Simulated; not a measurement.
Rb2Te (antifluorite), relaxed with r2SCAN. The symmetry is Fm-3m (No. 225, cubic); a = 8.552 Å in the conventional setting, 52.13 Å³ an atom. Te is surrounded by 8 Rb at 3.70 Å; Rb is surrounded by 4 Te at 3.70 Å.

The axes x, y and z are those of this cell:
```yaml
crystal:
  lattice:
    - [0.00000, 4.27617, 4.27617]
    - [4.27617, 0.00000, 4.27617]
    - [4.27617, 4.27617, 0.00000]
  atoms:
    - { symbol: Te, position: [0.00000, 0.00000, 0.00000] }
    - { symbol: Rb, position: [0.25000, 0.25000, 0.25000] }
    - { symbol: Rb, position: [0.75000, 0.75000, 0.75000] }
```

Unstrained: The PBE gap is indirect, 1.915 eV (X to Γ), below the direct gap of 2.116 eV at Γ. The r2SCAN gap is indirect, 2.292 eV (X to Γ), below the direct gap of 2.489 eV at Γ. The HSE06 gap is indirect, 2.661 eV (X to Γ), below the direct gap of 2.856 eV at Γ. Meshes: PBE 6×6×6, r2SCAN 6×6×6, HSE06 4×4×4. Strains are changes of length per length. After each strain the atoms were relaxed again with r2SCAN within the symmetry that the strain leaves, so tilts or polar shifts that break it weren't tested; points keep the names that they have in the unstrained zone. Calculated for a static, non-magnetic cell.

Question: Estimate what biaxial -3.45 % in x and y, z held does to the gap.

Answer: PBE: the gap goes from 1.915 to 2.006 eV (+0.091 eV). r2SCAN: the gap goes from 2.292 to 2.381 eV (+0.089 eV). HSE06: the gap goes from 2.661 to 2.767 eV (+0.106 eV). The r2SCAN energy rises by 12.1 meV an atom.

Question: For epitaxial -0.76 % in the xy plane, how far does the free direction move, and what happens to the gap?

Answer: The normal strain at zero normal stress is +0.67 %, 0.88 of the in-plane strain with the sign turned. PBE: the gap goes from 1.915 to 1.919 eV (+0.004 eV). r2SCAN: the gap goes from 2.292 to 2.296 eV (+0.004 eV). HSE06: the gap goes from 2.661 to 2.666 eV (+0.005 eV).

Question: Estimate what isotropic +1.01 % on every length does to the gap.

Answer: PBE: the gap goes from 1.915 to 1.863 eV (-0.052 eV). r2SCAN: the gap goes from 2.292 to 2.242 eV (-0.050 eV). HSE06: the gap goes from 2.661 to 2.602 eV (-0.059 eV). The r2SCAN energy rises by 1.8 meV an atom.

No spin-orbit coupling is included; it can move band edges with weight on the heavy atoms by tenths of an eV.

The meshes of the hybrids are coarse, so their gaps aren't converged to the digits shown.

Wall times with 3 atoms in the input: PBE single point (4 runs), 1.5 to 3.8 s each; r2SCAN single point (4 runs), 3.5 to 8.7 s each; HSE06 single point (4 runs), 72 to 89 s each. They ran on 2 to 4 threads of Arm Neoverse N1 (where recorded). Launch command of the longest: `dft run input.yaml --threads 4 --pin off --max-ram 3686MiB --backend cpu --events-out ev --progress --plain --runs-dir out`. Each time covers all that its run computed. Some hosts were shared, and the program was a development build.
